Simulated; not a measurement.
**Energy, volume and coordination in GeW**

Method: DFT PBE, scalar-relativistic, plane waves, PAW. All cells share a 420 eV cutoff and Γ-centred k meshes spaced at most about 0.3 Å⁻¹ (about 0.25 or finer for metals, 2π included). No spin polarisation.

Temperature and zero-point effects are left out. Rows are sorted by volume; energies count from the lowest form computed. Coordination counts Ge atoms around W (those within 1.25 times the shortest such distance or 1.15 times the sum of covalent radii). The table shows 5 of 6 forms computed.

| row | form | source | atoms | coordination | V (Å³/atom) | gap on mesh (eV) | ΔE (meV/atom) |
| --- | --- | --- | --- | --- | --- | --- | --- |
| 1 | caesium chloride type, Pm-3m | invented | 2 | W 8 | 15.4 | 0 | ? |
| 2 | P6_3/mmc | invented | 4 | W 6 | 16.1 | 0 | 23 |
| 3 | tungsten carbide type, P-6m2 | invented | 2 | W 6 | 16.1 | 0 | 0 |
| 4 | rock salt type, Fm-3m | invented | 2 | W 6 | 17.1 | 0 | 654 |
| 5 | anti-nickel arsenide type, P6_3/mmc | invented | 4 | W 6 | 17.1 | 0 | 683 |

The cell of row 1:

```cif
data_structure
_symmetry_space_group_name_H-M 'P 1'
_symmetry_Int_Tables_number 1
_cell_length_a 3.1347
_cell_length_b 3.1347
_cell_length_c 3.1347
_cell_angle_alpha 90.000
_cell_angle_beta 90.000
_cell_angle_gamma 90.000
_cell_volume 30.80
loop_
_atom_site_label
_atom_site_type_symbol
_atom_site_fract_x
_atom_site_fract_y
_atom_site_fract_z
_atom_site_occupancy
Ge1 Ge 0.00000 0.00000 0.00000 1
W1 W 0.50000 0.50000 0.50000 1
```

Question: How far above the lowest form does the open row lie?

Answer: 197 meV/atom, which puts it above row 2 and below row 4. Counting Ge atoms around W, row 1 has W 8 and the lowest form (row 3) has W 6. Shaken at random and relaxed again, this cell came back.

An observed structure of this formula, if there is one, may be missing.

These runs have no spin–orbit coupling, which can matter for W. Cells without such a test can be saddle points. Some candidate types were left out of the draw beforehand, so a known form may be missing.
